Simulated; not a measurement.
The numbers come from plane-wave PAW DFT: HSE06, no spin polarisation, 420 eV, 3×3×3 Γ-centred k points, gaussian occupations (width 0.0348 eV). Nothing was relaxed.

Computed maps in the lattice plane spanned by a (left to right, 4.12 Å, 12 points from zero) and b (bottom to top, 4.12 Å, 12 points from zero), 60° apart, at height 0.500 along c. The fields are smooth PAW ones with compensation charges, not the true ones near nuclei.

Valence density. Digits on a logarithmic scale: 0 up to 0.03 e/Å³, each further digit a factor of 1.6, 9 from 1.3 e/Å³ up:
```
333456666543
434456666654
444456644665
555556641466
666666664466
666666666666
666446666666
566414665555
456644665444
445666665443
334566665433
334456665443
```

ELF. Ten even steps from '0' (0.23) to '9' (0.77):
```
001368998631
212367646763
433467200276
766678607068
987789940049
996269996269
994004998778
786070687666
467200276433
236764676321
013689986310
002479997420
```

**Question.** The cell is YSi₂. Which atoms lie within 0.2 Å of this plane, and where (fractions of a and b)?

**Answer.** Si at (0.33, 0.33), Si at (0.67, 0.67). The whole cell:
```xyz
3
Lattice="2.0604 3.5687 0.0000 -2.0604 3.5687 0.0000 0.0000 0.0000 4.0239" Properties=species:S:1:pos:R:3 pbc="T T T"
Si   -0.0002    2.3792    2.0119
Si   -0.0002    4.7581    2.0119
Y     0.0000    0.0000    0.0000
```

Origin: a known structure type with other elements, at an estimated volume, so it need not be a known compound. Caveats: hybrid functional on a coarse k mesh.

The run behind this (3 atoms in its input) took 11 s (wall time) on 2 threads (processor not recorded). The program was a development build.
